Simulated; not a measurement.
Method: DFT PBE, scalar-relativistic, plane waves, PAW. All cells share a 420 eV cutoff and Γ-centred k meshes spaced about 0.3 Å⁻¹ or finer (0.25 for metals, 2π included). Collinear spin where magnetic atoms keep a moment.

All energies are static (0 K, no zero-point motion).

Compare these two cells of CaTiV2Cl, each relaxed at this level.

A. (ferromagnetic moments up to 0.6 μB)

Space group P4/mmm (No. 123). a = 3.759 Å, b = 3.759 Å, c = 8.308 Å, α = 90.00°, β = 90.00°, γ = 90.00°
```json
{"atom": "Ca", "site": "1a", "symmetry": "4/mmm", "x": "0.0000", "y": "0.0000", "z": "0.0000"}
{"atom": "Ti", "site": "1d", "symmetry": "4/mmm", "x": "0.5000", "y": "0.5000", "z": "0.5000"}
{"atom": "V", "site": "2g", "symmetry": "4mm", "x": "0.0000", "y": "0.0000", "z": "0.3912"}
{"atom": "Cl", "site": "1c", "symmetry": "4/mmm", "x": "0.5000", "y": "0.5000", "z": "0.0000"}
```

B. (ferromagnetic moments up to 0.9 μB)

Space group P4/mmm (No. 123). a = 3.637 Å, b = 3.637 Å, c = 7.307 Å, α = 90.00°, β = 90.00°, γ = 90.00°
| atom | site | symmetry | x | y | z |
| --- | --- | --- | --- | --- | --- |
| Ca | 1c | 4/mmm | 0.5000 | 0.5000 | 0.0000 |
| Ti | 1d | 4/mmm | 0.5000 | 0.5000 | 0.5000 |
| V | 2g | 4mm | 0.0000 | 0.0000 | 0.6560 |
| Cl | 1a | 4/mmm | 0.0000 | 0.0000 | 0.0000 |

Question: Which placement of the atoms is lower in energy, and by how much?

Answer: B is lower, by 176 meV/atom. The two share one framework of sites and differ in which element sits where. A has space group P4/mmm (No. 123), 23.5 Å³/atom and no gap on its mesh; B has space group P4/mmm (No. 123), 19.3 Å³/atom and no gap. Counting Ca, Ti or V atoms around Cl (for each partner element, those within 1.25 times its shortest distance or 1.15 times the sum of covalent radii, where it is the nearest in units of that sum or under 1.3), A has Cl 4 and B has Cl 6. The denser one is the lower, and pressure would at first widen the difference. In A, around Ca lie 4 Cl at 2.66 Å, 2 V at 3.25 Å and 4 Ca at 3.76 Å; around Ti lie 8 V at 2.81 Å; V has 1 V at 1.81 Å, 4 Ti at 2.81 Å and 1 Ca at 3.25 Å; around Cl lie 4 Ca at 2.66 Å. In B, around Ca lie 4 Cl at 2.57 Å, 8 V at 3.60 Å, 4 Ca at 3.64 Å and 2 Ti at 3.65 Å; Ti has 8 V at 2.81 Å, 4 Ti at 3.64 Å and 2 Ca at 3.65 Å; around V lie 1 V at 2.28 Å, 1 Cl at 2.51 Å, 4 Ti at 2.81 Å and 4 Ca at 3.60 Å; around Cl lie 2 V at 2.51 Å and 4 Ca at 2.57 Å. Both come from trial cells of a structure search, whose lowest cell (P4mm, 19.4 Å³/atom) lies 204 meV/atom below the lower of the two.

No Hubbard U is applied to the 3d shell of V. The magnetic state reached may not be the lowest. Cells relaxed within their symmetry can be saddle points.

Run times: 3 of the runs behind this (PBE cell relaxation; inputs of 5 atoms) needed 35 s to 1.8 min of wall time each, on one thread of AMD EPYC 9R45 (Zen 5). Launch command: `dft run input.yaml --threads 1 --pin off --max-ram 2560MiB --backend cpu --events-out ev --progress --plain --runs-dir out`. The hosts were shared, so the times are rough. The program was a development build.
